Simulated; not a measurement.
A plane-wave DFT run (scalar-relativistic PAW potentials unless the input names others): input and command.

```yaml
crystal:
  lattice:
    - [0.0, 2.4662076248, 2.4662076248]
    - [2.4662076248, 0.0, 2.4662076248]
    - [2.4662076248, 2.4662076248, 0.0]
  atoms:
    - { symbol: B, position: [0.5, 0.5, 0.5] }
    - { symbol: B, position: [0.75, 0.75, 0.75] }
    - { symbol: O, position: [0.0, 0.0, 0.0] }
    - { symbol: O, position: [0.25, 0.25, 0.25] }
basis:
  ecutwfc: 420
kpoints:
  mp_grid: { grid: [16, 16, 16] }
hamiltonian:
  xc: pbe
  hubbard: { sites: [{ species: O, l: p, u_eff: -5.0 }] }
scf:
  occupations: { method: gaussian, width: 0.1 }
  max_iter: 50
output:
  forces: true
  eigenvalues: true
  stress: true
```

```bash
dft run input.yaml --threads 1 --pin off --max-ram 2560MiB --backend cpu --events-out ev --progress --plain --runs-dir out
```

Abridged log:
```
B: projections on atomic orbitals take those of the free atom [He] 2s2 2p1, of charge +0.00 (hamiltonian.pseudopotentials.projection_atoms); the dataset's partial waves leave at most 3.0e-9 of an orbital's norm unspanned inside its sphere
O: projections on atomic orbitals take those of the free atom [He] 2s2 2p4, of charge +0.00 (hamiltonian.pseudopotentials.projection_atoms); the dataset's partial waves leave at most 1.9e-8 of an orbital's norm unspanned inside its sphere
Pseudopotentials: kind: paw
Pseudopotential: B, paw, valence charge 3, recommended cutoff 420 eV (normal)
Pseudopotential: O, paw, valence charge 6, recommended cutoff 420 eV (normal)
Functional definition: PBE
Crystal: 4 atoms, lattice volume = 30.000 Å³
Basis set: ecut = 420 eV, 561 PW (Γ), exchange–correlation on 48×48×48 points (8 copies of the dense FFT grid, shifted against one another)
Bands: 13, of which v1, the nominal top of the filled ones, is band 9 counted from 1 (8 counted from 0)
Symmetry: 48 space group operations
Space group: Fd-3m (ITA 227), of the structure as read, at distance tolerance 3.1e-5 Å
k-points: 145 of 4096
Initial density: superposition of atomic densities (chi_scale 0.1, normalization cell, long waves of neutral atoms under a Hubbard term (reshape's long-wave potential 0.02 eV rms, cloud 1.50 Å wide))
Initial wavefunctions: pseudopotential atomic-orbital guess
Functional: x = pbe(κ = 0.804, μ = 0.21951497), c = pbe(β = 0.06672455)
SCF iter   1: F=—  HF=-1440.842475 eV  |F-HF|=—  |Δ(HF+E_count)|=         —  Δρ=9.80e-2  dr2=3.63e0  ethr=3.10e-3  ⟨swp⟩=5.0  Hψ=9698  notcnv=0
SCF iter   2: F=—  HF=-1440.523235 eV  |F-HF|=—  |Δ(HF+E_count)|=   3.19e-1  Δρ=6.87e-2  dr2=1.17e0  ethr=3.10e-3  ⟨swp⟩=2.1  Hψ=4817  notcnv=0  defer=6
SCF iter   3: F=—  HF=-1440.299319 eV  |F-HF|=—  |Δ(HF+E_count)|=   2.24e-1  Δρ=1.19e-2  dr2=2.05e-2  ethr=3.10e-3  ⟨swp⟩=2.3  Hψ=3444  notcnv=0  defer=6
SCF iter   4: F=—  HF=-1440.282032 eV  |F-HF|=—  |Δ(HF+E_count)|=   1.73e-2  Δρ=1.12e-3  dr2=6.21e-4  ethr=1.14e-4  ⟨swp⟩=1.6  Hψ=3045  notcnv=0
SCF iter   5: F=—  HF=-1440.281943 eV  |F-HF|=—  |Δ(HF+E_count)|=   8.83e-5  Δρ=1.87e-4  dr2=5.04e-6  ethr=3.45e-6  ⟨swp⟩=1.6  Hψ=2478  notcnv=0
SCF iter   6: F=—  HF=-1440.281943 eV  |F-HF|=—  |Δ(HF+E_count)|=   5.72e-8  Δρ=2.17e-5  dr2=4.10e-8  ethr=5.56e-10  ⟨swp⟩=3.0  Hψ=7811  notcnv=0
SCF iter   7: F=-1440.281943 eV  HF=-1440.281943 eV  |F-HF|=1.48e-11  |Δ(HF+E_count)|=   3.38e-8  Δρ=1.83e-6  dr2=3.05e-10  ethr=2.28e-10  ⟨swp⟩=1.4  Hψ=5922  notcnv=0
SCF 1 converged in 7 iterations: F = -1440.281943 eV  dr2 = 3.05e-10
SCF converged after 7 iterations
Free energy (F): -1440.281943 eV
Harris-Foulkes:  -1440.281943 eV  (|F-HF|=1.48e-11)
Internal energy: -1440.269862 eV  (E = F + TS)
E sigma→0 (E₀):  -1440.275903 eV
Entropy (-TS):   -0.012081 eV (-3.020 meV/atom)
Fermi energy:    9.137342 eV
--- Forces (eV/Å), atoms counted from 1 ---
  atom   1  B      0.00000000     0.00000000     0.00000000
  atom   2  B      0.00000000     0.00000000     0.00000000
  atom   3  O      0.00000000     0.00000000     0.00000000
  atom   4  O      0.00000000     0.00000000     0.00000000
--- Stress (GPa, compression-positive) ---
       -0.136921       0.000000       0.000000
        0.000000      -0.136921       0.000000
        0.000000       0.000000      -0.136921
  P = ⅓ Tr σ = -0.1369 GPa (-1.369 kbar)
Occupation matrices written to <dir>
```

Question: Find the fault.

Answer: The fault is an enormous or negative U (hamiltonian.hubbard: not typed → {"sites": [{"species": "O", "l": "p", "u_eff": -5.0}]}, the first being the value of the sound run). Setting it back cures it. The run converged all the same, with an energy at zero smearing 1.5 eV/atom below the reference's (the Hamiltonian itself differs), pressure -0.14 GPa, largest force 0.000 eV/Å, no gap on the mesh, so convergence alone doesn't show that an input is right. A reference run on usual settings, whose relaxation ended at this geometry, converged, and the end of its own relaxation has pressure -0.04 GPa, largest force 0.000 eV/Å, no gap on the mesh.

The run took 9.2 s on 1 thread of Intel(R) Xeon(R) Platinum 8259CL CPU @ 2.50GHz (Skylake/Cascade Lake) (shared host), peak memory 0.4 GiB.